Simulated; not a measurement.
## AlN: sound and stiffness along [100], [110] and [111]

Level of theory: DFT HSE06, scalar-relativistic, plane waves, PAW. Cutoff 420 eV, 6×6×6 k-points (Γ-centred), fixed occupations. No spin polarisation.

The cell is fixed (symmetry leaves no force on the atoms) and stands under 0.0 GPa:
```
CELL_PARAMETERS angstrom
0.00000 2.18260 2.18260
2.18260 0.00000 2.18260
2.18260 2.18260 0.00000
ATOMIC_POSITIONS crystal
Al 0.00000 0.00000 0.00000
N 0.25000 0.25000 0.25000
```

The cell is the ideal cubic zincblende prototype; this isn't the usual structure of the compound.

With ions relaxed, on the cubic axes: C11 = 309.5, C12 = 165.4, C44 = 195.5 GPa. The density is 3.273 g/cm³.

Q: Is the crystal stable against strain, and how anisotropic is it?

A: Born's conditions hold: C11 + 2C12 = 640.3, C11 − C12 = 144.1 and C44 = 195.5 GPa are all positive. B = (C11 + 2C12)/3 = 213.4 GPa. The two shear moduli are C44 and C′ = (C11 − C12)/2 = 72.0 GPa, so Zener's ratio is A = C44/C′ = 2.71: the tetragonal shear C′ is the soft one, as in many fcc and bcc metals and zincblende crystals. The Cauchy pressure C12 − C44 is -30.1 GPa; it would vanish for pair forces between atoms on inversion centres at zero pressure, and a negative value is usual with directional bonding, though many-body forces give one in some ionic oxides too.

Q: Give the sound speeds along the three symmetry directions.

A: The Christoffel equation gives ρv² for each branch:
```
direction branch                    ρv²    GPa v (m/s)
    [100]              L                    C11  309.5     9724
    [100]         T (×2) C44  195.5     7728
    [110]              L   (C11 + C12 + 2C44)/2  432.9    11500
    [110]   T, u ∥ [001]                    C44  195.5     7728
    [110]  T, u ∥ [1-10]          (C11 − C12)/2   72.0     4691
    [111]              L  (C11 + 2C12 + 4C44)/3  474.0    12035
    [111]         T (×2) (C11 − C12 + C44)/3  113.2     5880
```

In a piezoelectric crystal some branches stiffen further, which is left out.

Q: How does Young's modulus depend on direction?

A: Inverting gives S11 = 5.148, S12 = -1.793, S44 = 5.116 TPa⁻¹. Along a unit vector (l, m, n), 1/E = S11 − 2(S11 − S12 − S44/2)(l²m² + m²n² + n²l²), where the last bracket is 0, 1/4 and 1/3 for [100], [110] and [111]: E = 194, 338 and 449 GPa. With A > 1 the body diagonal is stiffest. For a film on (001), the biaxial modulus is C11 + C12 − 2C12²/C11 = 298 GPa and the normal strain is −2C12/C11 = -1.07 times the in-plane one.

Cost: 2 runs of about 9.9 core-minutes in all, on Arm Neoverse V1 (shared hosts).

The elastic anisotropy follows from the tetrahedral bond network. The tetragonal shear C′ leaves all four Al–N bond lengths unchanged to first order, so it is resisted mainly by bond-angle forces, which are weak in a strongly polar compound. The shear governed by C44 stretches some bonds and compresses others, and the relative shift of the two sublattices relieves only part of this. Hence C44 is much the larger modulus, and the [110] transverse wave polarised along [1-10] is the slowest at 4691 m/s.

The same picture explains Young's modulus. A load along [100] meets all bonds at the same angle and can be accommodated largely by bending them, whereas a load along [111] acts directly along one set of bonds, raising the modulus from 194 to 449 GPa. The longitudinal speed follows the same order, peaking along [111].

The positive Born combinations establish stability against small homogeneous strains only, not against short-wavelength phonons or transformation to wurtzite, the ground-state structure of AlN.
